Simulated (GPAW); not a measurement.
## AlCu: single point with PBE

AlCu:

```
CELL_PARAMETERS angstrom
0.00000 2.27933 2.25677
2.27933 0.00000 2.25677
2.27933 2.27933 0.00000
ATOMIC_POSITIONS crystal
Al 0.75000 0.75000 0.75000
Cu 0.00000 0.00000 0.00000
```

The cell was built by a generator and needn't be a form met in nature.

The cell isn't the ideal one: strain = 0.01.

* Program: GPAW 26.7.0
* Task: single point
* Functional: PBE
* Potentials or basis: GPAW PAW data sets (gpaw-data 1.2.1)
* Cutoff: 600 eV
* Basis: pw
* k mesh: 10 × 10 × 10
* Occupations: fermi-dirac, width 0.05 eV
* Spin: no spin polarisation
* Maxiter: 150

- Pressure: 108.7 GPa
- Band gap on the k mesh: none (metal or under the smearing width)

Stress tensor (GPa, compression positive):
```
109.87   0.00   0.00
  0.00 109.87   0.00
  0.00   0.00 106.35
```

Levels at points of the mesh, in eV from the Fermi level:
| k point | band 4 | band 5 | band 6 | band 7 | band 8 | band 9 | band 10 | band 11 |
| --- | --- | --- | --- | --- | --- | --- | --- | --- |
| (0.00, 0.00, 0.00) | -6.16 | -5.61 | -5.57 | 7.39 | 7.39 | 7.45 | 9.94 | 9.94 |
| (0.50, 0.00, 0.50) | -5.41 | -5.23 | -4.54 | -3.00 | 1.15 | 1.18 | 4.81 | 6.92 |
| (0.50, 0.50, 0.00) | -5.41 | -5.24 | -4.41 | -2.88 | 1.03 | 1.03 | 4.70 | 6.78 |
| (0.50, 0.50, 0.50) | -6.08 | -5.38 | -5.37 | -4.25 | 5.33 | 5.52 | 8.91 | 9.06 |

Wall time 31 s on 1 thread of Arm Neoverse V1, on a shared host, peak memory 0.17 GiB.

Caveat: with these Cu and Au data sets, volumes or pressures lay over 1.5 % or 2 GPa off other programs in two to four cells of ten; the density grid can change from cell to cell, which puts small steps into energies and stress; the cell as given lies far from equilibrium.
